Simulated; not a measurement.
Equation of state of molybdenum, fcc

All numbers below come from DFT, PBEsol, plane waves (420 eV) with PAW, scalar-relativistic. The PAW files were generated under PBE, with cores re-solved for the functional.

The cell is scaled uniformly from the relaxed one, with fractional coordinates and shape fixed. Energies are extrapolated to zero smearing, pressures are those at the given smearing. Magnetic state: spin not included.

```
V (Å³/atom)  E − E₀ (meV/atom)  P (GPa)
     13.672              224.1    42.53
     14.294               93.6    25.71
     14.915               22.3    11.84
     15.537               -0.1     0.42
     16.158               17.8    -8.95
     16.780               68.8   -16.61
     17.401              146.8   -22.84
```

Fit a third-order Birch-Murnaghan equation.

V₀ = 15.55 Å³/atom, B₀ = 257 GPa, B₀′ = 3.9.

Cost: 7 timed runs behind this (PBEsol equation of state) took 0.57 to 0.81 s of wall time each (median 0.61 s), on 2 threads (processor not recorded). The program was a development build.
